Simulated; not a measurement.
A plane-wave DFT run (scalar-relativistic PAW potentials unless the input names others): input and command.

```yaml
crystal:
  lattice:
    - [6.5388000519, 0.0, 0.0]
    - [0.0, 6.5388000519, 0.0]
    - [0.0, 0.0, 6.5388000519]
  atoms:
    - { symbol: "Y", position: [0.0, 0.5, 0.5] }
    - { symbol: "Y", position: [0.0, 0.5, 0.0] }
    - { symbol: "Y", position: [0.5, 0.0, 0.5] }
    - { symbol: "Y", position: [0.0, 0.0, 0.5] }
    - { symbol: "Y", position: [0.5, 0.0, 0.0] }
    - { symbol: "Y", position: [0.5, 0.5, 0.0] }
    - { symbol: P, position: [0.25, 0.25, 0.25] }
    - { symbol: P, position: [0.25, 0.75, 0.75] }
    - { symbol: P, position: [0.75, 0.75, 0.25] }
    - { symbol: P, position: [0.75, 0.25, 0.75] }
basis:
  ecutwfc: 420
kpoints:
  mp_grid: { grid: [6, 6, 6] }
hamiltonian:
  xc: revpbe
  hubbard: { sites: [{ species: "Y", l: d, u_eff: 1.0 }], double_counting: fll }
scf:
  occupations: { method: gaussian, width: 0.1 }
output:
  forces: true
  eigenvalues: true
  stress: true
relax:
  adjacent_minimum: "off"
  f_tol: 0.01
  max_steps: 80
  cell: { stress_tol: 0.05 }
```

```bash
dft run input.yaml --threads 1 --pin off --max-ram 2560MiB --backend cpu --events-out ev --progress --plain --runs-dir out
```

Abridged log:
```
Basis set: ecut = 420 eV, 5449 PW (Γ), exchange–correlation on 90×90×90 points (8 copies of the dense FFT grid, shifted against one another)
Bands: 53, of which v1, the nominal top of the filled ones, is band 43 counted from 1 (42 counted from 0)
Symmetry: 48 space group operations
k-points: 20 of 216
SCF iter   1: F=—  HF=-26157.012871 eV  |F-HF|=—  |Δ(HF+E_count)|=         —  Δρ=2.60e-2  dr2=3.69e0  ethr=3.10e-3  ⟨swp⟩=8.5  Hψ=4893  notcnv=0
SCF iter   2: F=—  HF=-26156.779961 eV  |F-HF|=—  |Δ(HF+E_count)|=   2.33e-1  Δρ=1.68e-2  dr2=1.62e0  ethr=3.10e-3  ⟨swp⟩=1.2  Hψ=1253  notcnv=0  defer=4
SCF iter   3: F=—  HF=-26156.533937 eV  |F-HF|=—  |Δ(HF+E_count)|=   2.46e-1  Δρ=3.86e-3  dr2=1.09e-1  ethr=1.89e-3  ⟨swp⟩=2.5  Hψ=1554  notcnv=0  defer=16
SCF iter   4: F=—  HF=-26156.543540 eV  |F-HF|=—  |Δ(HF+E_count)|=   9.60e-3  Δρ=1.79e-3  dr2=1.84e-2  ethr=1.27e-4  ⟨swp⟩=2.5  Hψ=1503  notcnv=0  defer=47
SCF iter   5: F=—  HF=-26156.552387 eV  |F-HF|=—  |Δ(HF+E_count)|=   8.85e-3  Δρ=6.75e-4  dr2=3.46e-3  ethr=2.14e-5  ⟨swp⟩=2.0  Hψ=1251  notcnv=0  defer=47
SCF iter   6: F=—  HF=-26156.555294 eV  |F-HF|=—  |Δ(HF+E_count)|=   2.91e-3  Δρ=2.19e-4  dr2=2.96e-4  ethr=4.02e-6  ⟨swp⟩=2.0  Hψ=1374  notcnv=0  defer=47
SCF iter   7: F=—  HF=-26156.555651 eV  |F-HF|=—  |Δ(HF+E_count)|=   3.57e-4  Δρ=6.35e-5  dr2=1.62e-5  ethr=3.44e-7  ⟨swp⟩=2.0  Hψ=1403  notcnv=0  defer=47
SCF iter   8: F=—  HF=-26156.555566 eV  |F-HF|=—  |Δ(HF+E_count)|=   8.50e-5  Δρ=1.31e-5  dr2=3.86e-7  ethr=1.88e-8  ⟨swp⟩=2.2  Hψ=1413  notcnv=0  defer=47
   ...
SCF iter   5: F=—  HF=-26156.616199 eV  |F-HF|=—  |Δ(HF+E_count)|=   8.73e-5  Δρ=4.51e-5  dr2=1.72e-5  ethr=9.68e-8  ⟨swp⟩=2.0  Hψ=1318  notcnv=0
SCF iter   6: F=—  HF=-26156.616223 eV  |F-HF|=—  |Δ(HF+E_count)|=   2.38e-5  Δρ=1.49e-5  dr2=1.16e-6  ethr=2.00e-8  ⟨swp⟩=2.4  Hψ=1454  notcnv=0
SCF iter   7: F=—  HF=-26156.616111 eV  |F-HF|=—  |Δ(HF+E_count)|=   1.12e-4  Δρ=3.60e-6  dr2=4.34e-8  ethr=1.35e-9  ⟨swp⟩=2.8  Hψ=1499  notcnv=0
SCF iter   8: F=—  HF=-26156.616111 eV  |F-HF|=—  |Δ(HF+E_count)|=   9.20e-8  Δρ=7.35e-7  dr2=1.37e-9  ethr=5.05e-11  ⟨swp⟩=2.1  Hψ=1459  notcnv=0
SCF iter   9: F=-26156.616111 eV  HF=-26156.616111 eV  |F-HF|=8.00e-11  |Δ(HF+E_count)|=   3.65e-9  Δρ=1.10e-7  dr2=3.40e-11  ethr=1.00e-12  ⟨swp⟩=7.7  Hψ=5736  notcnv=0
SCF 3 converged in 9 iterations: F = -26156.616111 eV  dr2 = 3.40e-11
relax step   3: F+E_penalty+E_count = -26156.61611107 eV  Δ(F+E_penalty+E_count) = -6.054e-2 eV  max|allowed force component| = 4.799e-18 eV/Å  Δτ_max = 0.0000 Å  P = -0.049 GPa  Ω = 289.392 Å³  energy of the carried Pulay correction = -3.603e-4 eV  (9 SCF iters, accepted)
Initial wavefunctions: pseudopotential atomic-orbital guess (no wavefunctions were taken with the density)
SCF iter   1: F=—  HF=-26156.616640 eV  |F-HF|=—  |Δ(HF+E_count)|=         —  Δρ=1.76e-5  dr2=5.82e-8  ethr=6.70e-8  ⟨swp⟩=5.2  Hψ=8381  notcnv=0
SCF iter   2: F=—  HF=-26156.616535 eV  |F-HF|=—  |Δ(HF+E_count)|=   1.05e-4  Δρ=1.40e-6  dr2=9.66e-10  ethr=6.77e-11  ⟨swp⟩=3.6  Hψ=2243  notcnv=0
SCF iter   3: F=-26156.616535 eV  HF=-26156.616535 eV  |F-HF|=1.42e-10  |Δ(HF+E_count)|=   7.02e-9  Δρ=2.25e-7  dr2=3.39e-11  ethr=1.00e-12  ⟨swp⟩=12.9  Hψ=5149  notcnv=0
SCF 4 converged in 3 iterations: F = -26156.616535 eV  dr2 = 3.39e-11
SCF converged after 3 iterations
Free energy (F): -26156.616535 eV
Harris-Foulkes:  -26156.616535 eV  (|F-HF|=1.42e-10)
Internal energy: -26156.543552 eV  (E = F + TS)
E sigma→0 (E₀):  -26156.580044 eV
Entropy (-TS):   -0.072983 eV (-7.298 meV/atom)
Fermi energy:    8.267241 eV
--- Forces (eV/Å), atoms counted from 1 ---
  atom   1  Y      0.00000000     0.00000000     0.00000000
  atom   2  Y      0.00000000     0.00000000     0.00000000
  atom   3  Y      0.00000000     0.00000000     0.00000000
  atom   4  Y      0.00000000     0.00000000     0.00000000
  atom   5  Y      0.00000000     0.00000000     0.00000000
  atom   6  Y      0.00000000     0.00000000     0.00000000
  atom   7  P      0.00000000     0.00000000     0.00000000
  atom   8  P      0.00000000     0.00000000     0.00000000
  atom   9  P      0.00000000     0.00000000     0.00000000
  atom  10  P      0.00000000     0.00000000     0.00000000
--- Stress (GPa, compression-positive) ---
       -0.046394       0.000000       0.000000
        0.000000      -0.046394       0.000000
        0.000000       0.000000      -0.046394
  P = ⅓ Tr σ = -0.0464 GPa (-0.464 kbar)
Occupation matrices written to <dir>
--- Relaxed structure (3 steps of the walk, 2 accepted, 1 SCFs on fresh bases) ---
  F+E_penalty+E_count = -26156.61653501 eV   max|allowed force component| = 3.990e-18 eV/Å   (the final SCF, on the basis selected at the relaxed cell)
  cell:  # Å, volume = 289.3918 Å³
    - [6.61447578, 0.0, 0.0]
    - [0.0, 6.61447578, 0.0]
    - [0.0, 0.0, 6.61447578]
  atoms:
    - { symbol: Y, position: [0.0, 0.5, 0.5] }
    - { symbol: Y, position: [0.0, 0.5, 0.0] }
    - { symbol: Y, position: [0.5, 0.0, 0.5] }
    - { symbol: Y, position: [0.0, 0.0, 0.5] }
    - { symbol: Y, position: [0.5, 0.0, 0.0] }
    - { symbol: Y, position: [0.5, 0.5, 0.0] }
    - { symbol: P, position: [0.25, 0.25, 0.25] }
    - { symbol: P, position: [0.25, 0.75000000, 0.75000000] }
    - { symbol: P, position: [0.75000000, 0.75000000, 0.25] }
    - { symbol: P, position: [0.75000000, 0.25, 0.75000000] }
```

Apart from outputs and empty bands, the input differs from a reference run on usual settings in hamiltonian.hubbard: not typed → {"sites": [{"species": "Y", "l": "d", "u_eff": 1.0}], "double_counting": "fll"}; hamiltonian.xc: "pbe" → "revpbe". The reference, at the same start, ended its own course with a relaxed volume of 27.96 Å³/atom, pressure -0.02 GPa, largest force 0.000 eV/Å, no gap on the mesh. This run converged in 28 SCF iterations over all its steps (reference: 13) with a total energy on another zero, a relaxed volume of 28.94 Å³/atom, pressure -0.05 GPa, largest force 0.000 eV/Å, no gap on the mesh.

It took 94 s on 1 thread of Arm Neoverse V2, on a shared host, peak memory 0.81 GiB.